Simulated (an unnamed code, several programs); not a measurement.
InGaN2 as one 4-atom ordering (P-4m2) on the zincblende lattice, relaxed with r2SCAN in the unnamed code (plane waves, PAW): the symmetry is P-4m2 (No. 115, tetragonal); conventional cell a = 3.340 Å, c = 4.792 Å, 13.36 Å³ an atom. Around Ga lie 4 N at 1.97 Å; around N lie 2 Ga at 1.97 Å and 2 In at 2.14 Å; around In lie 4 N at 2.14 Å. The cell was then scaled with its shape and fractional coordinates held, which makes it stiffer than a relaxed compression. Spin-unpolarised throughout. Whether this structure exists isn't addressed.

```csv
V (Å³/atom),E (meV/atom)
12.562,27.57
12.963,6.47
13.364,0.00
14.166,22.48
```

(1) Pass a cubic E = c₀ + c₁u + c₂u² + c₃u³, with u = V − 13.264 Å³, through these points.

(2) Where is the minimum, and what bulk modulus follows?

(3) Predict the energy and the pressure at the withheld volume, 13.765 Å³.

Results:

(1) c₀ = 0.36, c₁ = -7.599, c₂ = 40.549, c₃ = -5.4732 (meV and Å³).

(2) dE/du = 0 at u = +0.096, so V₀ = 13.36 Å³. B = V₀ d²E/dV² = 13.36 × (2c₂ + 6c₃u) = 13.36 × 77.960 = 1042 meV/Å³, and 1 meV/Å³ is 0.16022 GPa: 167 GPa. A third-order Birch-Murnaghan fit to all five points gives 13.36 Å³ and 165 GPa.

(3) With u = +0.501: E ≈ 6.04 meV and P = −dE/dV ≈ -4.63 GPa. The run gives 5.97 meV and, from its stress, -4.61 GPa.

Cost: 4 of the runs behind this (r2SCAN single point; inputs of 4 atoms) needed 4.9 to 5.9 s of wall time each, on 2 threads of Arm Neoverse V1. Launch command: `dft run input.yaml --threads 2 --pin off --max-ram 2764MiB --backend cpu --events-out ev --progress --plain --runs-dir out`. The hosts were shared, and the unnamed code was a development build.
